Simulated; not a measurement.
Put InTeO2 in P6/mmm (No. 191): In on 1b; Te on 1a; O on 2d.

These are results of an electronic-structure code, DFT PBE, scalar-relativistic, plane waves, PAW, not measurements. Cutoff 420 eV, Γ-centred mesh, Gaussian smearing, no spin polarisation.

The zero of energy is the elements' standard structures at the same level (O₂ as a molecule); no fitted shifts are applied.

Question: Predict the relaxed structure.

Answer:

Space group P6/mmm (No. 191). a = 3.812 Å, b = 3.812 Å, c = 6.463 Å, α = 90.00°, β = 90.00°, γ = 120.00°
```csv
atom,site,symmetry,x,y,z
In,1b,6/mmm,0.0000,0.0000,0.5000
Te,1a,6/mmm,0.0000,0.0000,0.0000
O,2d,-6m2,0.3333,0.6667,0.5000
```

In has 6 O at 2.20 Å and 2 Te at 3.23 Å; Te has 2 In at 3.23 Å; O is surrounded by 3 In at 2.20 Å and 3 O at 2.20 Å. Another local minimum with the same sites may exist.

Question: And its energy and gap?

Answer: The energy over the elements is +0.02 eV/atom. The gap on the 12×12×8 mesh of the 4-atom cell is 0 eV (a metal). The formation energy is too near zero to say whether this cell lies below the elements.

The last run used Gaussian smearing of 0.10 eV. For metals, differences of a few meV/atom aren't resolved. These runs have no spin–orbit coupling, which can matter for Te. An odd number of electrons in the primitive cell allows no gap without spin; a larger cell or a magnetic state could open one. The cell is a metal run without spin; a magnetic state may lie lower. The reference form of Te is held partly by dispersion forces, which this level lacks. Symmetry constrained the relaxation, so the result can be a saddle point. Another cell of InTeO2 relaxed alike, in Pmmm, lies 0.54 eV/atom lower, so this cell isn't the stable form at this level.

Wall-clock times with 4 atoms in the input, where recorded: PBE single point, 6.2 s; PBE cell relaxation (3 runs), 73 s to 6.8 min each. They ran on one thread of Intel Xeon at 2.5 GHz (Skylake/Cascade Lake). Launch command: `dft run input.yaml --threads 1 --pin off --max-ram 2560MiB --backend cpu --events-out ev --progress --plain --runs-dir out`. This isn't a like-for-like benchmark. The hosts were shared, and the program was a development build.
